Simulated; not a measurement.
Os, A15: geometry optimisation

Theory: DFT, LDA (PW92), plane waves (420 eV) with PAW, scalar-relativistic. (PAW data from PBE, frozen cores regenerated.)

k-point mesh 5×5×5, Fermi-Dirac smearing 0.1 eV, no spin polarisation. Cell and atoms relax.

Starting structure:

```yaml
crystal:
  lattice:
    - [4.8192990678, 0.0, 0.0]
    - [0.0, 4.8192990678, 0.0]
    - [0.0, 0.0, 4.8192990678]
  atoms:
    - { symbol: Os, position: [0.0, 0.0, 0.0] }
    - { symbol: Os, position: [0.5, 0.5, 0.5] }
    - { symbol: Os, position: [0.25, 0.0, 0.5] }
    - { symbol: Os, position: [0.75, 0.0, 0.5] }
    - { symbol: Os, position: [0.5, 0.25, 0.0] }
    - { symbol: Os, position: [0.5, 0.75, 0.0] }
    - { symbol: Os, position: [0.0, 0.5, 0.25] }
    - { symbol: Os, position: [0.0, 0.5, 0.75] }
hamiltonian:
  xc: lda
  pseudopotentials:
    kind: paw
    paw:
      Os: "pseudopotentials/Os.paw"
basis:
  ecutwfc: 420
  fft_grid_basis: typed
kpoints:
  mp_grid: { grid: [5, 5, 5], shift: [0, 0, 0] }
magnetization:
  spin_polarized: false
scf:
  occupations: { method: fermi_dirac, width: 0.1 }
relax:
  max_steps: 60
  f_tol: 0.01
  cell: {}
```

Q: The pressure at the start is 5.6 GPa. By how much does the volume change?

A: From 13.99 to 14.18 Å³ per atom, 1.4 %. The final cell has a = 4.841 Å.

Q: How much energy does the relaxation gain?

A: 3.3 meV per atom.

Run time: the run behind this (8 atoms in its input) took 20 s of wall time on 2 threads (processor not recorded). The program was a development build.
